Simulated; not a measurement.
Crystal: TiS.

```
Ti S
1.0
     3.60866    0.00000    0.00000
    -1.80433    3.12519    0.00000
     0.00000    0.00000    3.52187
Ti S
1 1
Direct
  0.00000 0.00000 0.00000
  0.66667 0.33333 0.50000
```

The cell comes from a database or a generator and needn't be the stable form of this composition.

* Program: an electronic-structure code
* Task: relaxation of cell and atoms
* Functional: LDA
* Potentials or basis: built-in PAW
* Cutoff: 420 eV (not typed: the program's choice for these potentials)
* k mesh: 9 × 9 × 8
* Occupations: fermi-dirac, width 0.05 eV
* Spin: no spin polarisation

At the start: volume 19.86 Å³/atom.

Question: How do energy, volume and symmetry change on relaxing?

Answer: It ends after 8 steps and the volume is 13.97 Å³/atom (-29.6 %); space group P-6m2 (No. 187, to 0.05 Å).

Step by step:
```csv
step,energy change (eV),largest force (eV/Å),volume (Å³)
1,0.0000,0.0000,39.72
2,-0.8102,0.0000,34.62
3,-1.3201,0.0000,29.71
4,-1.3532,0.0000,27.04
5,-1.3726,0.0000,28.02
6,-1.3729,0.0000,27.95
7,-1.3729,0.0000,27.95
8,-1.3715,0.0000,27.95
```

Final structure:
```
Ti S
1.0
     3.19814    0.00000    0.00000
    -1.59907    2.76967    0.00000
     0.00000    0.00000    3.15489
Ti S
1 1
Direct
  0.00000 0.00000 0.00000
  0.66667 0.33333 0.50000
```

Caveat: the volume moved by over 15 %; the plane-wave basis is chosen anew once the cell has moved, so the energies of steps on either side of that aren't comparable; the PAW data sets come from PBE, with cores solved anew for the run's functional, which leaves a small shift of forces and pressure.

The LDA cell relaxation behind this (2 atoms in its input) took 21 s (wall time) on 2 threads of Intel Xeon at 2.7 GHz, with a peak memory of 0.38 GiB. Command: `dft run input.yaml --threads 2 --pin off --max-ram 5632MiB --backend cpu --events-out ev --progress --plain --runs-dir out`. The host was shared, and the program was a development build.
